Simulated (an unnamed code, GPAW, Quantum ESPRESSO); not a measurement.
# Simulated XPS, UPS and emission spectra of BN, part 4 of 8

What would valence photoemission of BN look like, and what sets its shape?

unnamed code, Quantum ESPRESSO 7.5 and GPAW 26.7.0; DFT, PBE, plane-wave PAW, default files, scalar-relativistic (the session's first sound run).

So far, pressure (GPa): step 2 (self-consistent run, DOS and bands, PBE) 7.98; step 3 (with PBEsol) 1.95; step 4 (a coarser DOS mesh, PBE) 7.98; step 5 (another volume, PBE) -6.66.

The database entry behind the starting cell has ideal inner coordinates that were not refined, so it need not match the best structure at ambient conditions.

## 6. Quantum ESPRESSO: self-consistent run

This step: DFT, PBE, plane waves, ultrasoft GBRV pseudopotentials, scalar-relativistic (Quantum ESPRESSO 7.5).

The main run's cell is run in Quantum ESPRESSO, with other potentials, to see which digits hang on the program.

scf.in reads:

```
&control
  calculation = 'scf'
  prefix = 'pes'
  outdir = './tmp'
  pseudo_dir = './pp'
  tprnfor = .true.
  tstress = .true.
/
&system
  ibrav = 0
  nat = 4
  ntyp = 2
  ecutwfc = 40.0
  ecutrho = 200.0
  occupations = 'smearing'
  nbnd = 20
  smearing = 'fd'
  degauss = 0.00147
/
&electrons
  conv_thr = 4e-09
  mixing_beta = 0.5
  electron_maxstep = 120
/
ATOMIC_SPECIES
N 14.0070 n_pbe_v1.2.uspp.F.UPF
B 10.8100 b_pbe_v1.4.uspp.F.UPF
CELL_PARAMETERS angstrom
 2.536000000 0.000000000 0.000000000
 -1.268000000 2.196240424 0.000000000
 0.000000000 0.000000000 4.199000000
ATOMIC_POSITIONS crystal
N 0.333333333 0.666666667 0.875000000
N 0.666666667 0.333333333 0.375000000
B 0.333333333 0.666666667 0.500000000
B 0.666666667 0.333333333 0.000000000
K_POINTS automatic
12 12 6 0 0 0
```

Command:

```bash
$ OMP_NUM_THREADS=1 mpirun -n 2 pw.x -nk 2 -in scf.in > scf.out
```

The log of the run:

```text
Program PWSCF v.7.5 starts

     This program is part of the open-source Quantum ESPRESSO suite
     for quantum simulation of materials; please cite
         "P. Giannozzi et al., J. Phys.:Condens. Matter 21 395502 (2009);
         "P. Giannozzi et al., J. Phys.:Condens. Matter 29 465901 (2017);
         "P. Giannozzi et al., J. Chem. Phys. 152 154105 (2020);
          URL
     in publications or presentations arising from this work. More details at

     Parallel version (MPI & OpenMP), running on       2 processor cores
     Number of MPI processes:                 2
     Threads/MPI process:                     1

     MPI processes distributed on     1 nodes
     551066 MiB available memory on the printing compute node when the environment starts

     Current dimensions of program PWSCF are:
     Max number of different atomic species (ntypx) = 10
     Max number of k-points (npk) =  40000
     Max angular momentum in pseudopotentials (lmaxx) =  4
     Message from routine setup:
     using ibrav=0 with symmetry is DISCOURAGED, use correct ibrav instead

     K-points division:     npool     =       2
     Subspace diagonalization in iterative solution of the eigenvalue problem:
     a serial algorithm will be used

     G-vector sticks info
     --------------------
     sticks:   dense  smooth     PW     G-vecs:    dense   smooth      PW
     Sum         313     253     85                 7523     5371    1039

     Using Slab Decomposition

     bravais-lattice index     =            0
     lattice parameter (alat)  =       4.7923  a.u.
     unit-cell volume          =     157.8235 (a.u.)^3
     number of atoms/cell      =            4
     number of atomic types    =            2
     number of electrons       =        16.00
     number of Kohn-Sham states=           20
     kinetic-energy cutoff     =      40.0000  Ry
     charge density cutoff     =     200.0000  Ry
     scf convergence threshold =      4.0E-09
     mixing beta               =       0.5000
     number of iterations used =            8  plain     mixing
     Exchange-correlation=  SLA  PW   PBX  PBC
                           (   1   4   3   4   0   0   0)

     celldm(1)=   4.792345  celldm(2)=   0.000000  celldm(3)=   0.000000
     celldm(4)=   0.000000  celldm(5)=   0.000000  celldm(6)=   0.000000

     crystal axes: (cart. coord. in units of alat)
               a(1) = (   1.000000   0.000000   0.000000 )
               a(2) = (  -0.500000   0.866025   0.000000 )
               a(3) = (   0.000000   0.000000   1.655757 )

     reciprocal axes: (cart. coord. in units 2 pi/alat)
               b(1) = (  1.000000  0.577350 -0.000000 )
               b(2) = (  0.000000  1.154701  0.000000 )
               b(3) = (  0.000000 -0.000000  0.603953 )

     PseudoPot. # 1 for N  read from file:
     ./pp/n_pbe_v1.2.uspp.F.UPF
     Pseudo is Ultrasoft + core correction, Zval =  5.0
     Generated by new atomic code, or converted to UPF format
     Using radial grid of  729 points,  4 beta functions with:
                l(1) =   0
                l(2) =   0
                l(3) =   1
                l(4) =   1
     Q(r) pseudized with  8 coefficients,  rinner =    0.900   0.900   0.900

     PseudoPot. # 2 for B  read from file:
     ./pp/b_pbe_v1.4.uspp.F.UPF
     Pseudo is Ultrasoft + core correction, Zval =  3.0
     Generated by new atomic code, or converted to UPF format
     Using radial grid of  781 points,  4 beta functions with:
                l(1) =   0
                l(2) =   0
                l(3) =   1
                l(4) =   1
     Q(r) pseudized with  8 coefficients,  rinner =    1.100   1.100   1.100

     atomic species   valence    mass     pseudopotential
     N                 5.00    14.00700     N ( 1.00)
     B                 3.00    10.81000     B ( 1.00)

     12 Sym. Ops. (no inversion) found ( 6 have fractional translation)

   Cartesian axes

     site n.     atom                  positions (alat units)
         1        N      tau(   1) = (  -0.0000000   0.5773503   1.4487875  )
         2        N      tau(   2) = (   0.5000000   0.2886751   0.6209089  )
         3        B      tau(   3) = (  -0.0000000   0.5773503   0.8278785  )
         4        B      tau(   4) = (   0.5000000   0.2886751   0.0000000  )

     number of k points=    76  Fermi-Dirac smearing, width (Ry)=  0.0015
                       cart. coord. in units 2pi/alat
        k(    1) = (   0.0000000   0.0000000   0.0000000), wk =   0.0023148
        k(    2) = (   0.0000000   0.0000000   0.1006589), wk =   0.0046296
        k(    3) = (   0.0000000   0.0000000   0.2013178), wk =   0.0046296
        k(    4) = (   0.0000000   0.0000000  -0.3019767), wk =   0.0023148
        k(    5) = (   0.0000000   0.0962250   0.0000000), wk =   0.0138889
        k(    6) = (   0.0000000   0.0962250   0.1006589), wk =   0.0277778
        k(    7) = (   0.0000000   0.0962250   0.2013178), wk =   0.0277778
        k(    8) = (   0.0000000   0.0962250  -0.3019767), wk =   0.0138889
        k(    9) = (   0.0000000   0.1924501   0.0000000), wk =   0.0138889
        k(   10) = (   0.0000000   0.1924501   0.1006589), wk =   0.0277778
        k(   11) = (   0.0000000   0.1924501   0.2013178), wk =   0.0277778
        k(   12) = (   0.0000000   0.1924501  -0.3019767), wk =   0.0138889
        k(   13) = (   0.0000000   0.2886751   0.0000000), wk =   0.0138889
        k(   14) = (   0.0000000   0.2886751   0.1006589), wk =   0.0277778
        k(   15) = (   0.0000000   0.2886751   0.2013178), wk =   0.0277778
        k(   16) = (   0.0000000   0.2886751  -0.3019767), wk =   0.0138889
[...]
k(   69) = (   0.2500000   0.5292377   0.0000000), wk =   0.0277778
        k(   70) = (   0.2500000   0.5292377   0.1006589), wk =   0.0555556
        k(   71) = (   0.2500000   0.5292377   0.2013178), wk =   0.0555556
        k(   72) = (   0.2500000   0.5292377  -0.3019767), wk =   0.0277778
        k(   73) = (   0.3333333   0.5773503   0.0000000), wk =   0.0046296
        k(   74) = (   0.3333333   0.5773503   0.1006589), wk =   0.0092593
        k(   75) = (   0.3333333   0.5773503   0.2013178), wk =   0.0092593
        k(   76) = (   0.3333333   0.5773503  -0.3019767), wk =   0.0046296

     Dense  grid:     7523 G-vectors     FFT dimensions: (  24,  24,  36)

     Smooth grid:     5371 G-vectors     FFT dimensions: (  20,  20,  32)

     Initial potential from superposition of free atoms

[...]
20.1209  20.1209  20.4880  21.1839  22.6984  23.1589  23.1589  27.4028
    33.6780  33.6780  33.7112  35.8117

          k = 0.0000 0.0000 0.2013 (   664 PWs)   bands (ev):

    -8.3638  -6.5136   3.3178   8.2172   9.7953   9.7953  10.8478  10.8478
    20.6775  20.6775  20.9520  21.1583  22.3914  22.3914  23.5525  26.3003
    34.5157  35.2004  35.2004  35.5766

          k = 0.0000 0.0000-0.3020 (   664 PWs)   bands (ev):

    -7.5613  -7.5613   5.7302   5.7302  10.2937  10.2937  10.2937  10.2937
    21.1094  21.1094  21.4849  21.4849  21.4849  21.4849  24.9009  24.9009
    35.1628  35.1628  37.4570  37.4570

          k = 0.0000 0.0962 0.0000 (   679 PWs)   bands (ev):

    -8.8748  -4.7153   0.6219   8.6444   9.0538  10.9017  11.0792  11.3162
    19.6761  20.2306  20.3703  21.6782  22.9553  23.5734  23.9202  27.6026
    30.7605  32.7672  34.3221  35.8306

          k = 0.0000 0.0962 0.1007 (   674 PWs)   bands (ev):

    -8.7082  -5.2822   1.4797   8.7690   9.1770  10.1456  10.8143  11.1243
    19.7853  20.4516  20.7458  21.6667  23.0212  23.3512  23.6068  27.2745
    31.3806  33.3090  34.5390  35.9965

          k = 0.0000 0.0962 0.2013 (   667 PWs)   bands (ev):

    -8.2144  -6.3759   3.4221   8.1798   9.1341   9.5289  10.2891  10.6401
    20.3012  21.0532  21.1720  21.6338  22.3247  22.8326  23.9616  26.3558
    32.9091  34.7980  34.8551  36.4829

          k = 0.0000 0.0962-0.3020 (   668 PWs)   bands (ev):

    -7.4163  -7.4163   5.7834   5.7834   9.6726   9.6726  10.0526  10.0526
    21.0356  21.0356  21.6761  21.6761  21.9023  21.9023  25.1278  25.1278
    34.3567  34.3567  37.1865  37.1865

          k = 0.0000 0.1925 0.0000 (   667 PWs)   bands (ev):

[...]
29.0349  32.4355  33.1283  36.8914

          k = 0.0000 0.1925 0.1007 (   671 PWs)   bands (ev):

[...]
29.6032  32.9547  33.4093  36.8845

          k = 0.0000 0.1925 0.2013 (   673 PWs)   bands (ev):

[...]
31.1998  33.7903  34.4561  37.0066

          k = 0.0000 0.1925-0.3020 (   666 PWs)   bands (ev):

[...]
32.9943  32.9943  36.8005  36.8005

          k = 0.0000 0.2887 0.0000 (   676 PWs)   bands (ev):

[...]
28.4205  32.5551  32.9775  36.9453

          k = 0.0000 0.2887 0.1007 (   672 PWs)   bands (ev):

[...]
28.9239  32.9468  33.4262  36.7780

          k = 0.0000 0.2887 0.2013 (   676 PWs)   bands (ev):

[...]
30.3470  33.2918  34.7557  36.7421

          k = 0.0000 0.2887-0.3020 (   674 PWs)   bands (ev):

[...]
32.1240  32.1240  36.9225  36.9225

          k = 0.0000 0.3849 0.0000 (   670 PWs)   bands (ev):

[...]
k = 0.0000 0.3849 0.1007 (   671 PWs)   bands (ev):

[...]
k = 0.0000 0.3849 0.2013 (   670 PWs)   bands (ev):

[...]
k = 0.0000 0.3849-0.3020 (   678 PWs)   bands (ev):

[...]
k = 0.0000 0.4811 0.0000 (   680 PWs)   bands (ev):

[...]
k = 0.0000 0.4811-0.3020 (   674 PWs)   bands (ev):

[...]
k = 0.0000-0.5774 0.0000 (   668 PWs)   bands (ev):

[...]
k = 0.0000-0.5774 0.1007 (   682 PWs)   bands (ev):

[...]
k = 0.0000-0.5774 0.2013 (   682 PWs)   bands (ev):

[...]
k = 0.0000-0.5774-0.3020 (   668 PWs)   bands (ev):

[...]
k = 0.0833 0.1443-0.3020 (   666 PWs)   bands (ev):

[...]
k = 0.0833 0.2406-0.3020 (   670 PWs)   bands (ev):

[...]
k = 0.0833 0.3368-0.3020 (   676 PWs)   bands (ev):

[...]
k = 0.0833 0.4330-0.3020 (   678 PWs)   bands (ev):

[...]
k = 0.0833 0.5292-0.3020 (   676 PWs)   bands (ev):

[...]
k = 0.1667 0.2887-0.3020 (   678 PWs)   bands (ev):

[...]
k = 0.1667 0.3849-0.3020 (   680 PWs)   bands (ev):

[...]
k = 0.1667 0.4811-0.3020 (   678 PWs)   bands (ev):

[...]
k = 0.1667 0.5774-0.3020 (   680 PWs)   bands (ev):

[...]
k = 0.2500 0.4330 0.1007 (   673 PWs)   bands (ev):

[...]
k = 0.2500 0.4330 0.2013 (   680 PWs)   bands (ev):

[...]
k = 0.2500 0.4330-0.3020 (   678 PWs)   bands (ev):

[...]
k = 0.2500 0.5292 0.0000 (   680 PWs)   bands (ev):

[...]
30.8509  31.7910  33.4901  34.2777

          k = 0.2500 0.5292 0.1007 (   683 PWs)   bands (ev):

[...]
31.2712  31.8786  33.7984  34.6260

          k = 0.2500 0.5292 0.2013 (   678 PWs)   bands (ev):

[...]
31.2853  31.7809  35.3604  36.0888

          k = 0.2500 0.5292-0.3020 (   672 PWs)   bands (ev):

[...]
31.4351  31.4351  36.7796  36.7796

          k = 0.3333 0.5774 0.0000 (   687 PWs)   bands (ev):

    -3.6597  -3.6597   2.1433   4.2329   4.2329   5.9591   6.0257   6.0257
    16.6835  25.0511  25.0511  25.4768  26.0556  26.0556  26.8231  26.8231
    32.2129  32.2884  32.3768  32.3768

          k = 0.3333 0.5774 0.1007 (   681 PWs)   bands (ev):

    -3.6234  -3.6234   2.3212   3.6160   3.6160   5.5590   6.8101   6.8101
    17.4254  23.4927  23.4927  25.1631  26.0718  26.0718  27.7103  27.7103
    31.6059  31.8581  33.3110  33.3110

          k = 0.3333 0.5774 0.2013 (   681 PWs)   bands (ev):

    -3.5472  -3.5472   2.8411   2.8750   2.8750   4.6448   7.9269   7.9269
    19.3166  21.6427  21.6427  23.9278  26.0908  26.0908  28.2330  28.2330
    30.6540  31.1306  35.3737  35.3737

          k = 0.3333 0.5774-0.3020 (   666 PWs)   bands (ev):

    -3.5072  -3.5072   2.5915   2.5915   3.6543   3.6543   8.4242   8.4242
    20.8819  20.8819  21.7283  21.7283  26.1003  26.1003  28.3438  28.3438
    30.5654  30.5654  36.5849  36.5849

     the Fermi energy is    14.5783 ev

!    total energy              =     -53.41449711 Ry
     estimated scf accuracy    <          2.8E-09 Ry
     smearing contrib. (-TS)   =       0.00000000 Ry
     internal energy E=F+TS    =     -53.41449711 Ry

     The total energy is F=E-TS. E is the sum of the following terms:
     one-electron contribution =       9.27449871 Ry
     hartree contribution      =       7.24395245 Ry
     xc contribution           =     -17.14207868 Ry
     ewald contribution        =     -52.79086960 Ry

     convergence has been achieved in   8 iterations

     Forces acting on atoms (cartesian axes, Ry/au):

     atom    1 type  1   force =     0.00000000    0.00000000   -0.00225038
     atom    2 type  1   force =     0.00000000    0.00000000   -0.00225038
     atom    3 type  2   force =     0.00000000    0.00000000    0.00225038
     atom    4 type  2   force =     0.00000000    0.00000000    0.00225038

     Total force =     0.004501     Total SCF correction =     0.000011

     Computing stress (Cartesian axis) and pressure

          total   stress  (Ry/bohr**3)                   (kbar)     P=       78.21
   0.00055723  -0.00000000   0.00000000           81.97       -0.00        0.00
   0.00000000   0.00055723   0.00000000            0.00       81.97        0.00
   0.00000000   0.00000000   0.00048049            0.00        0.00       70.68

     XML data file, charge density, pseudopotentials, collected wavefunctions

     Called by init_run:

     Called by electrons:

     Called by c_bands:

     Called by *egterg:

     Called by h_psi:

     General routines

     Parallel routines

=------------------------------------------------------------------------------=
   JOB DONE.
=------------------------------------------------------------------------------=
```

Numbers from this step:

```yaml
free_energy: -726.7413 eV
fermi_energy: 14.58 eV
pressure: 7.821 GPa
gap_on_the_k_mesh: 5.206 eV
```

At this level the gap is 5.21 eV on the k-mesh of the self-consistent run, which can miss the band edges.

(Part 4 of 8 ends here.)

[Logs are printed without paths, hosts, clocks, repeated set-up lines and the standing remarks that a program may print on its own settings, such as how far it seeks lower states.]

[Hosts, paths, dates, database ids (printed as entryN), source tags and the programs' standing remarks are cut or masked in the printed files.]

[Maps of the electrostatic potential energy from the unnamed code leave out the sawtooth potential of an applied field or a dipole correction, so their vacuum need not be flat; work functions include it.]

[Peak lists hold at most the 14 tallest peaks of each spectrum; further lines can be left out.]
